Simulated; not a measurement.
System: ZnO (zinc blende type, first atom moved by 0.06 Å along [111]), 2 atoms in the cell.

```
CELL_PARAMETERS angstrom
0.00000 2.31000 2.31000
2.31000 0.00000 2.31000
2.31000 2.31000 0.00000
ATOMIC_POSITIONS crystal
Zn 0.00750 0.00750 0.00750
O 0.25000 0.25000 0.25000
```

Code and potentials: built-in PAW hard set, 700 eV. Settings: k-mesh 4×4×4 Γ-centred; Fermi–Dirac smearing of 0.05 eV; no spin polarisation. For HSE06: exchange singularity: Wigner-Seitz. For PBE0: exchange singularity: Wigner-Seitz.

One run gave:

```json
{
 "Pressure": "-4.34 GPa",
 "Gap on the mesh": "3.06 eV"
}
```

```csv
atom,Fx (eV/Å),Fy (eV/Å),Fz (eV/Å)
Zn1,-0.260,-0.260,-0.260
O2,0.260,0.260,0.260
```

**Question.** Which level of theory was it?
A. PBE0
B. PBE
C. HSE06

**Answer.** A. All runs:

```json
{"level": "PBE", "pressure (GPa)": "0.05", "gap (eV)": "0.64", "rms force (eV/Å)": "0.429"}
{"level": "HSE06", "pressure (GPa)": "-4.12", "gap (eV)": "2.34", "rms force (eV/Å)": "0.451"}
{"level": "PBE0", "pressure (GPa)": "-4.34", "gap (eV)": "3.06", "rms force (eV/Å)": "0.451"}
```

The stress includes the program's correction for the finite plane-wave basis.

The k-mesh is coarse, so these values belong to this mesh and can lie far from the converged ones. This cubic structure is a model: it isn't the usual form of the substance at ambient conditions, and such phases are metastable or hypothetical. Potentials made with PBE were used with another functional (at least in: built-in PAW hard set, 700 eV (HSE06); built-in PAW hard set, 700 eV (PBE0)). Semilocal functionals give gaps that mostly lie well below measured ones.

Cost: one of the runs behind this (2 atoms in its input), took 1.6 s of wall time on one thread (processor not recorded). Launch command: `dft run input.yaml --threads 1`. The host was shared with other jobs. The program was a development build.
